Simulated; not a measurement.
The following input was run with an electronic-structure code.

```yaml
crystal:
  lattice:
    - [4.6450137771, 0.0, 0.0]
    - [0.0, 4.6450137771, 0.0]
    - [0.0, 0.0, 28.0]
  atoms:
    - { symbol: Gd, position: [0.0, 0.0, 0.500006971], spin: 7.78 }
    - { symbol: Bi, position: [0.5, 0.5, 0.499993029] }
  periodic: [true, true, false]
basis:
  ecutwfc: 420
kpoints:
  mp_grid: { grid: [10, 10, 1] }
  band_path:
    path:
      - [0, 0, 0]
      - [0.5, 0, 0]
      - [0.5, 0.5, 0]
      - [0, 0.5, 0]
      - [0, 0, 0]
      - [0.5, 0.5, 0]
    npoints: 8
hamiltonian:
  xc: pbe
  dispersion: d3bj
  hubbard: { sites: [{ species: Gd, l: f, u_eff: 6.0 }] }
scf:
  occupations: { method: gaussian, width: 0.1 }
  lower_state_search: "off"
output:
  forces: true
  stress: true
  eigenvalues: true
  populations: true
  write_density: true
  write_potential: true
  elf: true
  volumetric_format: npy
magnetization:
  spin_polarized: true
relax:
  adjacent_minimum: "off"
  f_tol: 0.01
  max_steps: 40
```

Command:
```bash
dft run input.yaml --threads 4 --pin off --max-ram 10240MiB --backend cpu --events-out ev --progress --plain --runs-dir out
```

Computed with DFT PBE+U+D3(BJ), scalar-relativistic, plane waves, PAW.

Abridged output (final results; tables in files aren't shown):

```
WARN: The output density's exchange-correlation potential varies sharply where the density is thin. Do not read a vacuum level from v_tot or v_xc, or from such a field of the output density. On a cell that repeats whose density bears no net charge and no dipole along the vacuum's axis use v_es (v_loc + v_h of the components); under efield.dipole_correction with no amplitude use v_es + v_field, which holds any external_charges[].barrier, or the levels of the report's work_function block, which leave it out; under a non-zero efield.amplitude the vacuum is tilted and has no level; on a cell that repeats and bears such a dipole with no correction it is tilted too, and efield.dipole_correction wi ...
SCF converged after 15 iterations
Magnetization: 7.0063 μB (20.0031 up, 12.9969 down)
Absolute magnetization: 7.4177 μB (∫|ρ↑−ρ↓|, with the PAW one-centre terms)
Spin contamination: 0.0609 ħ² per cell (⟨S²⟩ above its minimum at these occupations)
Per-site moments (μB) at R_I (Å): [(7.12492973, 1.35486480), (-0.12826347, 1.35486480)]
Free energy (F): -21728.940153 eV
Harris-Foulkes:  -21728.940153 eV  (|F-HF|=9.82e-11)
Internal energy: -21728.938281 eV  (E = F + TS)
E sigma→0 (E₀):  -21728.939217 eV
Entropy (-TS):   -0.001873 eV (-0.936 meV/atom)
Fermi energy:    -3.579406 eV
--- Per-component energies (eV) ---
  E_band       = -664.700514
  E_kinetic    = 700.462109
  E_local      = -32777.004824  (includes V_loc(G=0)·N_el)
  E_nonlocal   = 844.307986
  E_hartree    = 15684.709582
  E_xc         = -380.887970
  E_vxc        = -392.402596  (∫ρ·V_xc dr)
  E_hubbard    = 0.079870  (on-site DFT+U / exact-exchange correction)
  E_vhub       = -20.909987  (the Hubbard potential's part of the band-sum identity)
  E_paw        = -17111.945634  (= ΣΔE_a)
  E_vpaw       = -388.573113  (= ΣTr[D̂ρ^β])
  E_aug_tail   = -0.000438  (compensation charges beyond the density's cutoff)
  E_ewald      = 11311.653342
  E_disp       = -0.312304  (pairwise vdW)
  E_smearing   = -0.001873  (= −TS)
--- Forces (eV/Å), atoms counted from 1 ---
  atom   1  Gd     0.00000000     0.00000000     0.00000000
  atom   2  Bi     0.00000000     0.00000000     0.00000000
--- 2D stress c σ (N/m, compression-positive) ---
       -3.568420       0.000000       0.000000
        0.000000      -3.568420       0.000000
        0.000000       0.000000       0.000000
  P = ½ c Tr σ = -3.5684 N/m
--- Band table (eV; the first three rows and the last of 42) ---
  k-point 0 ↑: bands = ["-50.6787", "-28.1928", "-27.8157", "-27.8157", "-25.4412", "-25.4229", "-25.4031", "-25.4031", "-25.4006", "-13.7588", "-13.4545", "-13.4302", "-13.4302", "-13.3783", "-13.3607", "-13.2761", "-13.2761", "-4.7281", "-3.8586", "-3.5129", "-3.4487", "-3.4487", "-2.5351", "-2.5351", "-2.4388"]
  k-point 1 ↑: bands = ["-50.6786", "-28.1927", "-27.8194", "-27.8178", "-25.4377", "-25.4215", "-25.4031", "-25.4031", "-25.3998", "-13.7332", "-13.4542", "-13.4301", "-13.4236", "-13.3780", "-13.3608", "-13.2751", "-13.2693", "-4.7455", "-4.4793", "-3.8716", "-3.5804", "-3.1933", "-2.5268", "-2.4869", "-1.8875"]
  k-point 2 ↑: bands = ["-50.6785", "-28.1925", "-27.8289", "-27.8230", "-25.4285", "-25.4179", "-25.4032", "-25.4030", "-25.3976", "-13.6742", "-13.4534", "-13.4295", "-13.4046", "-13.3772", "-13.3609", "-13.2725", "-13.2407", "-5.4311", "-4.7925", "-4.4472", "-3.3908", "-2.9905", "-2.5050", "-2.3338", "-0.9316"]
  k-point 20 ↓: bands = ["-47.5334", "-25.8965", "-25.5105", "-25.5105", "-25.4634", "-25.4486", "-25.4325", "-25.4325", "-25.4101", "-13.4784", "-5.2258", "-5.2258", "-3.7129", "-2.6370", "-2.6370", "-2.2994", "-2.1548", "-2.1282", "-2.1282", "-2.0360", "-1.9941", "-1.9941", "-1.9702", "-1.1753", "-0.3852"]
  the weakly bound empty levels are not read free of the cell's end (hubbard_term)
Occupation matrices written to <dir>
--- Relaxed structure (1 steps of the walk, 1 accepted, 0 SCFs on fresh bases) ---
  F+E_penalty+E_count = -21728.94015327 eV   max|allowed force component| = 1.883e-29 eV/Å
  cell:  # Å, volume = 604.1323 Å³
    - [4.6450137771, 0.0, 0.0]
    - [0.0, 4.6450137771, 0.0]
    - [0.0, 0.0, 28.0]
  atoms:
    - { symbol: Gd, position: [0.0, 0.0, 0.5] }
    - { symbol: Bi, position: [0.5, 0.5, 0.5] }
--- Löwdin populations: 2 sites ---
  site symbol       q [e]    m [muB]
     0     Gd     17.2321     7.2560
     1     Bi     15.7029    -0.2565
  spilling = 0.001970 (of n_electrons = 33.000000)
```

The relaxation met its thresholds.

It took 29 s on 4 threads of Arm Neoverse V2, with other jobs on the host, peak memory 1.5 GiB.

The state reached may not be the lowest one. Spin-orbit coupling is left out, which matters for the bands of heavy elements. The sheet is a generated trial structure of the square type, which may not exist.
